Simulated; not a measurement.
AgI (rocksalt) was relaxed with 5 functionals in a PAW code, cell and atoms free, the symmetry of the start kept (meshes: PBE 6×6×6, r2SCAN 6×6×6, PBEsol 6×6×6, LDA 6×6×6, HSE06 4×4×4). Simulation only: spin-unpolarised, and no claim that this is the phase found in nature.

The PBEsol result:
```cif
data_structure
_symmetry_space_group_name_H-M 'Fm-3m'
_symmetry_Int_Tables_number 225
_cell_length_a 5.9875
_cell_length_b 5.9875
_cell_length_c 5.9875
_cell_angle_alpha 90.000
_cell_angle_beta 90.000
_cell_angle_gamma 90.000
_cell_volume 214.65
loop_
_atom_site_label
_atom_site_type_symbol
_atom_site_symmetry_multiplicity
_atom_site_Wyckoff_symbol
_atom_site_fract_x
_atom_site_fract_y
_atom_site_fract_z
_atom_site_occupancy
Ag1 Ag 4 a 0.00000 0.00000 0.00000 1
I1 I 4 b 0.50000 0.00000 0.00000 1
```

The symmetry is Fm-3m (No. 225, cubic); a = 5.987 Å in the conventional setting, 26.83 Å³ an atom. Around Ag lie 6 I at 2.99 Å; around I lie 6 Ag at 2.99 Å.

Question: How does the cell change with PBE?

Answer: a = 6.160 Å; the volume differs by +8.9 % from PBEsol's. Ag is surrounded by 6 I at 3.08 Å; I is surrounded by 6 Ag at 3.08 Å.

Question: What lattice does r2SCAN give?

Answer: a = 6.125 Å; the volume differs by +7.1 % from PBEsol's. Ag is surrounded by 6 I at 3.06 Å; I is surrounded by 6 Ag at 3.06 Å.

Question: Held at the r2SCAN cell, what mean stress do LDA and PBE find, and does its sign point to their own minimum?

Answer: Yes. LDA -4.64 GPa, and its relaxed volume is -10.5 % from r2SCAN's; PBE +0.59 GPa, and its relaxed volume is +1.7 % from r2SCAN's. Compression counts positive, so a positive stress asks for a larger cell.

Wall times with 2 atoms in the input: LDA single point, 2.4 s; PBE band structure, 3.3 s; LDA relaxation, 4.8 s; PBE relaxation, 5 s; PBEsol relaxation, 5 s; r2SCAN relaxation, 10 s; HSE06 relaxation, 49 s. They ran on 2 threads of Arm Neoverse N1. Launch command: `dft run input.yaml --threads 2 --pin off --max-ram 2211MiB --backend cpu --events-out ev --progress --plain --runs-dir out`. This isn't a like-for-like benchmark. The hosts were shared with other jobs. The program was a development build.
